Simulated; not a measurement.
The elements of this relaxed trial crystal are hidden behind letters.

```
lattice vectors (Å)
   5.4364    3.1387    3.5233
  -5.4364    3.1387    3.5233
   0.0000   -6.2774    3.5233
fractional positions
X 0.5000 0.5000 0.0000
X 0.0000 0.5000 0.5000
X 0.5000 0.0000 0.5000
X 0.0000 0.0000 0.0000
Z 0.5000 0.5000 0.5000
Q 0.7099 0.7099 0.7099
Q 0.2901 0.2901 0.2901
```

These are results of an electronic-structure code, DFT PBE, scalar-relativistic, plane waves, PAW, not measurements. Plane waves to 420 eV, a 6×6×6 mesh through Γ for the 7-atom cell and 0.01 eV Gaussian smearing; no spin polarisation.

| Property | Result |
| --- | --- |
| Space group | R-3m (No. 166) |
| Conventional cell | a = 10.873 Å, c = 10.570 Å |
| Volume per atom | 51.53 Å³ |
| Density | 1.31 g/cm³ |
| Formation energy | −0.247 eV/atom |
| Gap on the 6×6×6 mesh of the 7-atom cell | 0.24 eV |

Energies are uncorrected and count from the elements' standard states at the same level.

Question: X is an s-block element of period 4, Z is a d-block element of period 4 and Q is a p-block element of period 3. Which elements are they?

Answer: X = K, Z = Zn, Q = P, so the formula is K4ZnP2. Density times volume gives a mean mass of 1.31 × 51.53/1.6605 = 40.7 u per atom, and this set has 40.5 u. Around K on a site of symmetry 2/m lie 2 P at 3.17 Å and 2 Zn at 3.60 Å; Zn is surrounded by 2 P at 2.22 Å and 6 K at 3.60 Å; P is surrounded by 1 Zn at 2.22 Å and 4 K at 3.07–3.17 Å; 1 more site not described. Other sets within the hints have nearly the same mass, so mass alone doesn't settle it; this one was computed.

Kohn–Sham gaps at this level usually fall short of measured ones. Symmetry constrained the relaxation, so the result can be a saddle point. Another cell of the same search, in R-3m, lies 175 meV/atom lower, so this cell isn't the stable form at this level. Small gaps are read on the mesh alone, and bands can cross between its points.

Cost: 4 of the runs behind this (inputs of 7 atoms; 1 unconverged or failed) lasted 23 to 92 s of wall time each, on one thread of Arm Neoverse V2. Launch command: `dft run input.yaml --threads 1 --pin off --max-ram 2560MiB --backend cpu --events-out ev --progress --plain --runs-dir out`. The hosts were shared, so the times are rough. The program was a development build.
